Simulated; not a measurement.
# BeZn3Te4: which arrangement of Be and Zn?

Theory: DFT PBE, scalar-relativistic, plane waves, PAW. All cells share a 420 eV cutoff and Γ-centred k meshes spaced at most about 0.3 Å⁻¹ (2π included). No spin polarisation.

All energies are static (0 K, no zero-point motion). Each row is a relaxed arrangement of Be and Zn on shared sites of the zinc blende type. The column n gives the unlike atoms among the 12 nearest shared sites, averaged over those sites; energies count from the lowest row.

| row | space group | source | atoms | n (of 12) | V (Å³/atom) | gap on mesh (eV) | ΔE (meV/atom) |
| --- | --- | --- | --- | --- | --- | --- | --- |
| 1 | P-4m2 (No. 115) | invented | 8 | 4.00 | 27.71 | 1.51 | ? |
| 2 | P-43m (No. 215) | invented | 8 | 6.00 | 27.66 | 1.62 | 5.8 |
| 3 | I-42m (No. 121) | invented | 8 | 6.00 | 27.63 | 1.61 | 0.0 |

The cell of row 1:

```yaml
crystal:
  lattice:
    - [4.26973, 0.00000, 0.00000]
    - [0.00000, 4.26973, 0.00000]
    - [0.00000, 0.00000, 12.16196]
  atoms:
    - { symbol: Be, position: [0.50000, 0.50000, 0.00000] }
    - { symbol: Zn, position: [0.00000, 0.00000, 0.24016] }
    - { symbol: Zn, position: [0.50000, 0.50000, 0.50000] }
    - { symbol: Zn, position: [0.00000, 0.00000, 0.75984] }
    - { symbol: Te, position: [0.50000, 0.00000, 0.37001] }
    - { symbol: Te, position: [0.00000, 0.50000, 0.62999] }
    - { symbol: Te, position: [0.50000, 0.00000, 0.89086] }
    - { symbol: Te, position: [0.00000, 0.50000, 0.10914] }
```

**Question.** Estimate the missing energy, and say where the row ranks.

**Answer.** 10.7 meV/atom, above row 2, the highest. It has the fewest unlike neighbours and lies highest, so they lower the energy here. Rows 2 and 3 share n and still differ by 5.8 meV/atom, so farther pairs, strain or a change of electronic state count too. Row 1: Be is surrounded by 4 Te at 2.51 Å; around Zn on a site of symmetry 2mm lie 4 Te at 2.66 Å; around Zn on a site of symmetry -4m2 lie 4 Te at 2.66 Å; around Te on its first site lie 4 Zn at 2.66 Å; 1 more site not described.

These runs have no spin–orbit coupling, which can matter for Te. Kohn–Sham gaps at this level usually fall short of measured ones. The missing spin–orbit coupling can work the other way here. The one arrangement computed on the rock salt type lies 0.36 eV/atom higher than the lowest row. Only small cells were tried; in real samples the shared sites are often disordered. Some types were kept out of the candidates beforehand, so the set may lack a known form.

Cost: 4 of the runs behind this (PBE cell relaxation; inputs of 8 atoms) took 1.8 to 9.8 min of wall time each, on one thread of Intel Xeon at 2.5 GHz (Skylake/Cascade Lake). Launch command: `dft run input.yaml --threads 1 --pin off --max-ram 2560MiB --backend cpu --events-out ev --progress --plain --runs-dir out`. The hosts were shared with other jobs. The program was a development build.
